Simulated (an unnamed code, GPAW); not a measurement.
## A script for ZnBr2 (PBE in single-zeta orbitals)

These are simulated results from GPAW 26.7.0, not measurements. The cell was built from a prototype and was relaxed with r2SCAN in plane waves (unnamed code). Not every such cell is a known phase. All runs are without spin polarisation.

The symmetry is Fm-3m (No. 225, cubic); conventional cell a = 6.692 Å, 24.97 Å³ an atom. Around Zn lie 8 Br at 2.90 Å; around Br lie 4 Zn at 2.90 Å.

The basis is minimal: single zeta, one radial function for each shell that the log's basis lists. It describes the filled bands fairly and the empty ones poorly.

Input script:

```python
import json
from ase import Atoms
from gpaw import GPAW, PW, FermiDirac

atoms = Atoms(['Zn', 'Br', 'Br'],
              cell=[[-0.0, 3.345976, 3.345976], [3.345976, 0.0, 3.345976], [3.345976, 3.345976, -0.0]],
              scaled_positions=[[0.0, -0.0, -0.0], [0.25, 0.25, 0.25], [0.75, 0.75, 0.75]],
              pbc=True)
calc = GPAW(mode='lcao', basis='sz(dzp)', h=0.2, xc='PBE', kpts={'size': (4, 4, 4), 'gamma': True},
            occupations=FermiDirac(0.02), maxiter=100, legacy_gpaw=True, txt='gpaw.txt')
atoms.calc = calc
res = {'energy': atoms.get_potential_energy(force_consistent=True)}
res['electrons'] = calc.get_number_of_electrons()
res['k'] = calc.get_ibz_k_points().tolist()
res['levels'] = [calc.get_eigenvalues(kpt=i).tolist() for i in range(len(res['k']))]
points = [[0.0, 0.0, 0.0], [0.5, 0.0, 0.5], [0.625, 0.25, 0.625], [0.375, 0.375, 0.75], [0.5, 0.5, 0.5], [0.5, 0.25, 0.75]]
bands = calc.fixed_density(kpts=points, symmetry='off', txt='bands.txt')
res['points'] = [bands.get_eigenvalues(kpt=i).tolist() for i in range(len(points))]
json.dump(res, open('results.json', 'w'))
print('free energy (eV):', round(res['energy'], 5))
```

Command: `python run.py`.

The log gpaw.txt, trimmed of paths, versions and times, then the last line on the terminal. An iter line gives the energy in eV and the logarithms of the changes of orbitals (plane waves alone) and density (c: converged):

```
___ ___ ___ _ _ _
 |   |   |_  | | | |

 | | | | | . | | | |

 |__ |  _|___|_____|  26.7.0
 |___|_|

Input parameters:
  basis: sz(dzp)
  h: 0.2
  kpts: {gamma: True,
         size: (4, 4, 4)}
  maxiter: 100
  mode: lcao
  occupations: {fixmagmom: False,
                name: fermi-dirac,
                width: 0.02}
  xc: PBE

System changes: positions, numbers, cell, pbc, initial_charges, initial_magmoms

Initialize ...

species:
  Zn:
    name:    Zinc
    Z:       30.0
    valence: 12
    core:    18
    charge:  0.0  # [|e|]
    compensation charges:
      type: gauss
      rc: 0.37  # [Å]
      lmax: 2
    cutoffs:
      filter: 2.14  # [Å]
      core: 2.28  # [Å]
    projectors
    | kind |    occ | energy [eV] | rcut [Å] |

    |------|--------|-------------|----------|

    |   4s |  2.000 |      -5.977 |    1.286 |

    |   4p |  0.000 |      -1.117 |    1.270 |

    |   3d | 10.000 |     -10.142 |    1.180 |

    |    s |        |      21.234 |    1.286 |

    |    p |        |      26.095 |    1.270 |

    |    d |        |      17.070 |    1.180 |

    LCAO basis set for Zn:
      Name: sz(dzp)
      Number of radial functions: 3
      Number of spherical harmonics: 9
        l=0, rc=8.1562 Bohr: 4s-sz confined orbital
        l=1, rc=12.4062 Bohr: 4p-sz confined orbital
        l=2, rc=4.3594 Bohr: 3d-sz confined orbital
      Number of RI-basis functions 0

  Br:
    name:    Bromine
    Z:       35.0
    valence: 7
    core:    28
    charge:  0.0  # [|e|]
    compensation charges:
      type: gauss
      rc: 0.35  # [Å]
      lmax: 2
    cutoffs:
      filter: 1.98  # [Å]
      core: 2.38  # [Å]
    projectors
    | kind |    occ | energy [eV] | rcut [Å] |

    |------|--------|-------------|----------|

    |   4s |  2.000 |     -20.121 |    1.111 |

    |   4p |  5.000 |      -7.861 |    1.111 |

    |    s |        |       7.091 |    1.111 |

    |    p |        |      19.351 |    1.111 |

    |    d |        |       0.000 |    1.111 |

    LCAO basis set for Br:
      Name: sz(dzp)
      Number of radial functions: 2
      Number of spherical harmonics: 4
        l=0, rc=5.3594 Bohr: 4s-sz confined orbital
        l=1, rc=6.8125 Bohr: 4p-sz confined orbital
      Number of RI-basis functions 0

Reference energy: -190665.822111  # eV

Spin-paired calculation

Convergence criteria:
 Maximum [total energy] change in last 3 cyles: 0.0005 eV / valence electron
 Maximum integral of absolute [dens]ity change: 0.0001 electrons / valence electron
 Maximum integral of absolute [eigenst]ate change: 4e-08 eV^2 / valence electron
 Maximum number of scf [iter]ations: 100
 (Square brackets indicate name in SCF output, whereas a 'c' in
 the SCF output indicates the quantity has converged.)

Symmetries present (total): 48

  ( 1  0  0)  ( 1  0  0)  ( 1  0  0)  ( 1  0  0)  ( 1  0 -1)  ( 1  0 -1)
  ( 1  0 -1)  ( 1 -1  0)  ( 0  1  0)  ( 0  0  1)  ( 1  0  0)  ( 1 -1  0)
  ( 1 -1  0)  ( 1  0 -1)  ( 0  0  1)  ( 0  1  0)  ( 1 -1  0)  ( 1  0  0)

  ( 1  0 -1)  ( 1  0 -1)  ( 1 -1  0)  ( 1 -1  0)  ( 1 -1  0)  ( 1 -1  0)
  ( 0  1 -1)  ( 0  0 -1)  ( 1  0  0)  ( 1  0 -1)  ( 0 -1  1)  ( 0 -1  0)
  ( 0  0 -1)  ( 0  1 -1)  ( 1  0 -1)  ( 1  0  0)  ( 0 -1  0)  ( 0 -1  1)

  ( 0  1  0)  ( 0  1  0)  ( 0  1  0)  ( 0  1  0)  ( 0  1 -1)  ( 0  1 -1)
  ( 1  0  0)  ( 0  1 -1)  ( 0  0  1)  (-1  1  0)  ( 1  0 -1)  ( 0  1  0)
  ( 0  0  1)  (-1  1  0)  ( 1  0  0)  ( 0  1 -1)  ( 0  0 -1)  (-1  1  0)

  ( 0  1 -1)  ( 0  1 -1)  ( 0  0  1)  ( 0  0  1)  ( 0  0  1)  ( 0  0  1)
  ( 0  0 -1)  (-1  1  0)  ( 1  0  0)  ( 0  1  0)  ( 0 -1  1)  (-1  0  1)
  ( 1  0 -1)  ( 0  1  0)  ( 0  1  0)  ( 1  0  0)  (-1  0  1)  ( 0 -1  1)

  ( 0  0 -1)  ( 0  0 -1)  ( 0  0 -1)  ( 0  0 -1)  ( 0 -1  1)  ( 0 -1  1)
  ( 1  0 -1)  ( 0  1 -1)  ( 0 -1  0)  (-1  0  0)  ( 1 -1  0)  ( 0  0  1)
  ( 0  1 -1)  ( 1  0 -1)  (-1  0  0)  ( 0 -1  0)  ( 0 -1  0)  (-1  0  1)

  ( 0 -1  1)  ( 0 -1  1)  ( 0 -1  0)  ( 0 -1  0)  ( 0 -1  0)  ( 0 -1  0)
  ( 0 -1  0)  (-1  0  1)  ( 1 -1  0)  ( 0  0 -1)  ( 0 -1  1)  (-1  0  0)
  ( 1 -1  0)  ( 0  0  1)  ( 0 -1  1)  (-1  0  0)  ( 1 -1  0)  ( 0  0 -1)

  (-1  1  0)  (-1  1  0)  (-1  1  0)  (-1  1  0)  (-1  0  1)  (-1  0  1)
  ( 0  1  0)  ( 0  1 -1)  (-1  0  1)  (-1  0  0)  ( 0  0  1)  ( 0 -1  1)
  ( 0  1 -1)  ( 0  1  0)  (-1  0  0)  (-1  0  1)  ( 0 -1  1)  ( 0  0  1)

  (-1  0  1)  (-1  0  1)  (-1  0  0)  (-1  0  0)  (-1  0  0)  (-1  0  0)
  (-1  1  0)  (-1  0  0)  ( 0  0 -1)  ( 0 -1  0)  (-1  1  0)  (-1  0  1)
  (-1  0  0)  (-1  1  0)  ( 0 -1  0)  ( 0  0 -1)  (-1  0  1)  (-1  1  0)

64 k-points: 4 x 4 x 4 Monkhorst-Pack grid + [1/8,1/8,1/8]
8 k-points in the irreducible part of the Brillouin zone
       k-points in crystal coordinates                weights
   0:     0.00000000    0.00000000    0.00000000          1/64
   1:     0.25000000    0.25000000    0.00000000          6/64
   2:     0.25000000    0.25000000    0.25000000          8/64
   3:     0.50000000    0.25000000   -0.25000000          6/64
   4:     0.50000000    0.25000000    0.25000000         12/64
   5:     0.50000000    0.50000000    0.00000000          3/64
   6:     0.50000000    0.50000000    0.25000000         24/64
   7:     0.50000000    0.50000000    0.50000000          4/64

Wave functions: LCAO
  Diagonalizer: Serial LAPACK
  Atomic Correction: dense with blas
  Data-type: complex

Occupation numbers: Fermi-Dirac:
  width: 0.0200  # eV

Eigensolver
   LCAO using direct dense diagonalizer

Densities:
  Coarse grid: 20*20*20 grid
  Fine grid: 40*40*40 grid
  Total Charge: 0.000000

Density mixing:
  Method: separate
  Backend: msr1
  Linear mixing parameter: 0.05
  old densities: 10
  Width of damping distribution: 1.1
  Damping of long wavelength oscillations: 20

Hamiltonian:
  XC and Coulomb potentials evaluated on a 40*40*40 grid
  Using the PBE Exchange-Correlation functional
  Interpolation: tri-quintic (5. degree polynomial)
  Poisson solver: FastPoissonSolver using
    Stencil: 12*3+1=37 point O(h^6) finite-difference Laplacian
    FFT axes: [np.int64(0), np.int64(1), np.int64(2)]
    FST axes: []

XC parameters: PBE with 2 nearest neighbor stencil

Total number of cores used: 1

Number of atoms: 3
Number of atomic orbitals: 17
Number of bands in calculation: 17
Number of valence electrons: 26
Bands to converge: occupied
Positions:
   0 Zn     0.000000    0.000000    0.000000    ( 0.0000,  0.0000,  0.0000)
   1 Br     1.672988    1.672988    1.672988    ( 0.0000,  0.0000,  0.0000)
   2 Br     5.018964    5.018964    5.018964    ( 0.0000,  0.0000,  0.0000)

Unit cell:
           periodic     x           y           z      points  spacing
  1. axis:    yes   -0.000000    3.345976    3.345976    20     0.1932
  2. axis:    yes    3.345976    0.000000    3.345976    20     0.1932
  3. axis:    yes    3.345976    3.345976   -0.000000    20     0.1932

  Lengths:   4.731925   4.731925   4.731925
  Angles:   60.000000  60.000000  60.000000

Effective grid spacing dv^(1/3) = 0.2108

iter:   1    -4.092808        c
iter:   2    -4.037825        c -1.25
iter:   3    -3.787096        c -1.29
iter:   4    -3.777173        c -2.05
iter:   5    -3.776048c       c -2.40
iter:   6    -3.776044c       c -3.70
iter:   7    -3.776042c       c -4.25c

Converged after 7 iterations.

Energy contributions relative to reference atoms: (reference = -190665.822111)

Kinetic:        +48.992615
Potential:      -41.469528
External:        +0.000000
XC:             -11.413400
Entropy (-ST):   -0.001235
Local:           +0.114889
SIC:             +0.000000
--------------------------
Free energy:     -3.776660
Extrapolated:    -3.776042

Showing only first 2 kpts
 Kpt  Band  Eigenvalues  Occupancy
  0    11      2.06658    2.00000
  0    12      2.06848    2.00000
  0    13      2.75008    2.00000
  0    14      8.20088    0.00000

  1    11      2.54451    2.00000
  1    12      2.54591    2.00000
  1    13      4.60894    0.00000
  1    14      8.01014    0.00000

Fermi level: 3.25249

No gap
No difference between direct/indirect transitions

free energy (eV): -3.77666
```

The gap in the log is over the mesh alone; results.json adds the listed points. PBE in single-zeta orbitals gives no gap (an overlap of 0.49 eV at the points read). On the same cell, plane-wave PBE (unnamed code, 6×6×6 k points and the special points) gives no gap (an overlap of 0.38 eV at the points read) and r2SCAN a gap of 0.19 eV; on shared hosts these took about 2 and 5.7 core-seconds on the 3-atom cell. Semilocal gaps usually lie below measured ones.

The runs are scalar-relativistic, without spin-orbit coupling.
